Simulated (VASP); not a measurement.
GeSe (strained rocksalt): a r²SCAN single-point calculation in VASP

INCAR

```
ENCUT = 520
ALGO = Normal
LASPH = .TRUE.
METAGGA = R2SCAN
PREC = Accurate
NSW = 0
LWAVE = .FALSE.
NBANDS = 17
ISMEAR = -1
IBRION = -1
LCHARG = .FALSE.
NELM = 120
LREAL = .FALSE.
SIGMA = 0.02
EDIFF = 1E-7
ISIF = 2
```

KPOINTS

```
KPOINTS created by Atomic Simulation Environment
0
Gamma
8 8 8
0 0 0
```

KPOINTS_OPT

```
special points
7
Reciprocal
0.0000000000 0.0000000000 0.0000000000 1
0.5000000000 0.0000000000 0.5000000000 1
0.6250000000 0.2500000000 0.6250000000 1
0.3750000000 0.3750000000 0.7500000000 1
0.5000000000 0.5000000000 0.5000000000 1
0.5000000000 0.2500000000 0.7500000000 1
0.0000000000 0.0000000000 0.5000000000 1
```

POSCAR

```
Ge Se
 1.0000000000000000
     0.0000000000000000    2.8671083767000001    2.8671083767000001
     2.8671083767000001    0.0000000000000000    2.8671083767000001
     2.8671083767000001    2.8671083767000001    0.0000000000000000
 Ge  Se
   1   1
Cartesian
  0.0000000000000000  0.0000000000000000  0.0000000000000000
  2.8671083766999996  2.8671083766999996  2.8671083766999996
```

VASP ran with the recommended PBE PAW datasets (20 valence electrons in the cell).

Command

```
mpirun -np 1 vasp_std
```

From OUTCAR

```
k-points           NKPTS =     29   k-points in BZ     NKDIM =     29   number of bands    NBANDS=     17

   NELECT =      20.0000    total number of electrons

   dimension x,y,z NGX =    30 NGY =   30 NGZ =   30
   dimension x,y,z NGXF=    60 NGYF=   60 NGZF=   60

  energy-cutoff  :      520.00
  volume of cell :       47.14
      direct lattice vectors                 reciprocal lattice vectors
     0.000000000  2.867108377  2.867108377    -0.174391734  0.174391734  0.174391734
     2.867108377  0.000000000  2.867108377     0.174391734 -0.174391734  0.174391734
     2.867108377  2.867108377  0.000000000     0.174391734  0.174391734 -0.174391734

 k-points in reciprocal lattice and weights: KPOINTS created by Atomic Simulation Env
   0.00000000  0.00000000  0.00000000       0.002
   0.12500000  0.00000000  0.00000000       0.016
   0.25000000  0.00000000  0.00000000       0.016
   0.37500000  0.00000000  0.00000000       0.016
   0.50000000  0.00000000  0.00000000       0.008
   0.12500000  0.12500000  0.00000000       0.012
   0.25000000  0.12500000  0.00000000       0.047
   0.37500000  0.12500000  0.00000000       0.047
   ...

 E-fermi :   4.6148

 k-point     1 :       0.0000    0.0000    0.0000
  band No.  band energies     occupation
      1     -21.4975      2.00000
      2     -21.4975      2.00000
      3     -21.4927      2.00000
      4     -21.4927      2.00000
      5     -21.4927      2.00000
      6     -10.6438      2.00000
      7      -1.3525      2.00000
      8       2.0764      2.00000
      9       2.0764      2.00000
     10       2.0764      2.00000
     11       8.5284      0.00000
     12       8.5284      0.00000
     13       8.5284      0.00000
     14      11.0075      0.00000
     15      11.0075      0.00000
     16      11.0075      0.00000
     17      13.2138      0.00000

 k-point     2 :       0.1250    0.0000    0.0000
  band No.  band energies     occupation
      1     -21.4978      2.00000
      2     -21.4978      2.00000
      3     -21.4926      2.00000
      4     -21.4923      2.00000
      5     -21.4923      2.00000
      6     -10.4967      2.00000
      7      -2.0377      2.00000
      8       2.0937      2.00000
      9       2.0938      2.00000
     10       2.5381      2.00000
     11       7.7816      0.00000
     12       7.7816      0.00000
     13       7.8361      0.00000
     14      10.9996      0.00000
     15      11.4108      0.00000
     16      11.4108      0.00000
     17      14.3445      0.00000

 k-point     3 :       0.2500    0.0000    0.0000
  band No.  band energies     occupation
      1     -21.4985      2.00000
      2     -21.4985      2.00000
      3     -21.4923      2.00000
      4     -21.4911      2.00000
      5     -21.4910      2.00000
      6     -10.0879      2.00000
      7      -3.3688      2.00000
      8       2.1627      2.00000
      9       2.1628      2.00000
     10       3.2859      2.00000
     11       6.5368      0.00000
     12       6.5368      0.00000
     13       6.6002      0.00000
     14      11.4872      0.00000
     15      12.5439      0.00000
     16      12.5439      0.00000
     17      16.7811      0.00000

 k-point     4 :       0.3750    0.0000    0.0000
  band No.  band energies     occupation
      1     -21.4994      2.00000
      2     -21.4993      2.00000
      3     -21.4920      2.00000
      4     -21.4897      2.00000
      5     -21.4897      2.00000
      6      -9.5558      2.00000
      7      -4.5924      2.00000
      8       2.2856      2.00000
      9       2.2856      2.00000
     10       3.9325      2.00000
     11       5.4882      0.00000
     12       5.5677      0.00000
     13       5.5677      0.00000
     14      12.8081      0.00000
     15      14.3150      0.00000
     16      14.3150      0.00000
     17      17.0767      0.00000

 k-point     5 :       0.5000    0.0000    0.0000
  band No.  band energies     occupation
      1     -21.4997      2.00000
      2     -21.4997      2.00000
      3     -21.4918      2.00000
      4     -21.4892      2.00000
      5     -21.4892      2.00000
      6      -9.2683      2.00000
      7      -5.1286      2.00000
      8       2.3613      2.00000
      9       2.3613      2.00000
     10       4.5182      1.98416
     11       4.7114      0.01584
     12       5.1929      0.00000
     13       5.1929      0.00000
     14      14.3010      0.00000
     15      15.5410      0.00000
     16      16.3216      0.00000
     17      16.3216      0.00000

 k-point     6 :       0.1250    0.1250    0.0000
  band No.  band energies     occupation
      1     -21.4985      2.00000
      2     -21.4972      2.00000
      3     -21.4930      2.00000
      4     -21.4919      2.00000
      5     -21.4919      2.00000
      6     -10.4488      2.00000
      7      -2.1084      2.00000
      8       1.7518      2.00000
      9       1.7518      2.00000
     10       3.1852      2.00000
     11       6.3712      0.00000
     12       8.6020      0.00000
     13       8.6021      0.00000
     14      10.1380      0.00000
     15      12.0357      0.00000
     16      12.0357      0.00000
     17      13.4485      0.00000

 k-point     7 :       0.2500    0.1250    0.0000
  band No.  band energies     occupation
      1     -21.4996      2.00000
      2     -21.4973      2.00000
      3     -21.4929      2.00000
      4     -21.4910      2.00000
      5     -21.4908      2.00000
      6     -10.1299      2.00000
      7      -3.0083      2.00000
      8       1.5504      2.00000
      9       1.6709      2.00000
     10       3.4581      2.00000
     11       5.6095      0.00000
     12       8.0278      0.00000
     13       8.0843      0.00000
     14      10.0710      0.00000
     15      13.0304      0.00000
     16      13.2306      0.00000
     17      14.8167      0.00000

 k-point     8 :       0.3750    0.1250    0.0000
  band No.  band energies     occupation
      1     -21.5004      2.00000
      2     -21.4981      2.00000
      3     -21.4923      2.00000
      4     -21.4902      2.00000
      5     -21.4895      2.00000
      6      -9.6350      2.00000
      7      -4.1557      2.00000
      8       1.5760      2.00000
      9       1.6727      2.00000
     10       2.9978      2.00000
     11       5.8569      0.00000
     12       6.9370      0.00000
     13       7.2027      0.00000
     14      10.9696      0.00000
     15      14.4407      0.00000
     16      14.9811      0.00000
     17      16.8786      0.00000

 k-point     9 :       0.5000    0.1250    0.0000
  band No.  band energies     occupation
      1     -21.5006      2.00000
      2     -21.4990      2.00000
      3     -21.4916      2.00000
      4     -21.4896      2.00000
      5     -21.4889      2.00000
      6      -9.2363      2.00000
      7      -4.9165      2.00000
      8       1.3322      2.00000
      9       1.8468      2.00000
     10       3.0661      2.00000
     11       5.8480      0.00000
     12       5.9987      0.00000
     13       6.9653      0.00000
     14      12.6796      0.00000
     15      15.1078      0.00000
     16      16.3962      0.00000
     17      16.4602      0.00000

 k-point    10 :      -0.3750    0.1250    0.0000
  band No.  band energies     occupation
      1     -21.4999      2.00000
      2     -21.4994      2.00000
      3     -21.4916      2.00000
      4     -21.4895      2.00000
      5     -21.4895      2.00000
      6      -9.3305      2.00000
      7      -4.7674      2.00000
      8       0.9938      2.00000
      9       2.2678      2.00000
     10       3.6461      2.00000
     11       5.3238      0.00000
     12       5.4516      0.00000
     13       7.5671      0.00000
     14      12.8879      0.00000
     15      14.2026      0.00000
     16      15.1623      0.00000
     17      17.0595      0.00000

 k-point    11 :      -0.2500    0.1250    0.0000
  band No.  band energies     occupation
      1     -21.4991      2.00000
      2     -21.4988      2.00000
      3     -21.4920      2.00000
      4     -21.4907      2.00000
      5     -21.4901      2.00000
      6      -9.8073      2.00000
      7      -3.8536      2.00000
      8       0.9850      2.00000
      9       2.5426      2.00000
     10       3.9923      2.00000
     11       5.3086      0.00000
     12       5.5646      0.00000
     13       8.2973      0.00000
     14      11.5186      0.00000
     15      12.5202      0.00000
     16      14.8743      0.00000
     17      15.5598      0.00000

 ...

  Total       -0.9768932     -0.9768932     -0.9768932      0.0000000      0.0000000     -0.0000000
  in kB      -33.2043779    -33.2043779    -33.2043779      0.0000000      0.0000000     -0.0000000
  external PRESSURE =     -33.2043779 kB  Pullay stress =       0.0000000 kB

 POSITION                                       TOTAL-FORCE (eV/Angst)
 -----------------------------------------------------------------------------------
      0.00000      0.00000      0.00000        -0.000000      0.000000     -0.000000
      2.86711      2.86711      2.86711         0.000000     -0.000000      0.000000
 -----------------------------------------------------------------------------------
    total drift:                               -0.000000      0.000000      0.000000

  FREE ENERGIE OF THE ION-ELECTRON SYSTEM (eV)
  ---------------------------------------------------
  free  energy   TOTEN  =       -28.4292755586 eV

  energy  without entropy=      -28.4292466778  energy(sigma->0) =      -28.42926112
```

```json
{
  "gap between bands v and c": "0.19 eV",
  "least direct gap": "0.19 eV",
  "pressure": "-3.3 GPa"
}
```

Band v is the last that the valence electrons fill when counted band by band, and c is the next.

The run took about 76 s on one core of a shared host (Intel Xeon Platinum 8488C) and held 0.18 GiB at most.
